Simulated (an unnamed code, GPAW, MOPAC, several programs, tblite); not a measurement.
## SnTe (honeycomb monolayer) from semi-empirical methods to plane-wave DFT

SnTe (honeycomb monolayer), relaxed with r2SCAN in the unnamed code, was computed with several methods. In-plane lattice: a = 4.155 Å, b = 4.155 Å, γ = 120.0°; thickness between the outer nuclei 1.67 Å. Sn is surrounded by 3 Te at 2.92 Å; Te is surrounded by 3 Sn at 2.92 Å. The cell comes from a prototype generator: it can be a known phase or a hypothetical one. Spin polarisation is off.

```yaml
crystal:
  lattice:
    - [4.15507, 0.00000, 0.00000]
    - [-2.07754, 3.59840, 0.00000]
    - [0.00000, 0.00000, 27.15936]
  atoms:
    - { symbol: Sn, position: [0.33333, 0.66667, 0.27124] }
    - { symbol: Te, position: [0.66667, 0.33333, 0.33260] }
```
Two periodic directions, a and b.

Gaps and times are for a single point on this cell. Times are rough, from shared hosts (Arm Neoverse N1), and each method has its own mesh and cell size. PM6 (MOPAC), PM7 (MOPAC), GFN1-xTB (tblite), GFN2-xTB (tblite) treat a cluster of cells at its zone centre, which samples few k points: where these miss a band edge, the gap comes out too large for that reason alone. Gaps from k meshes are read at a limited set of points (mesh, symmetry points, PBE's band edges), so each method's own least gap may be somewhat smaller. xTB and the PM methods were fitted mostly to molecules, and can miss a solid's gap by electronvolts. Minimal bases can be far off for gaps. GLLB-SC's gap includes the derivative discontinuity. d marks a direct gap, i an indirect one (no mark: not told apart).

```tsv
method	kind	gap (eV)	atoms computed	processor time
PM7 (MOPAC)	semi-empirical	9.31	18	-
PM6 (MOPAC)	semi-empirical	5.96	18	-
GFN1-xTB (tblite)	tight binding	2.36	18	-
GFN2-xTB (tblite)	tight binding	2.43	18	-
PBE/single zeta (GPAW)	small basis	2.01 i	2	-
light PBE (260 eV and a coarse mesh)	light plane-wave	1.93 i	2	7.6 s
PBE	semilocal	1.93 i	2	34 s
r2SCAN	semilocal	2.26 i	2	82 s
GLLB-SC (GPAW)	model potential	3.17	2	-
```

Against r2SCAN (2.26 eV) and with closed or daggered gaps left aside, the nearest gap at the points sampled is that of GFN1-xTB (tblite) (+0.10 eV) and the farthest that of PM7 (MOPAC) (+7.05 eV). r2SCAN is only a yardstick of convenience: semilocal gaps usually lie below measured ones, which GLLB-SC and hybrids aim to mend.

No spin-orbit coupling is included; it can move band edges with weight on the heavy atoms by tenths of an eV.
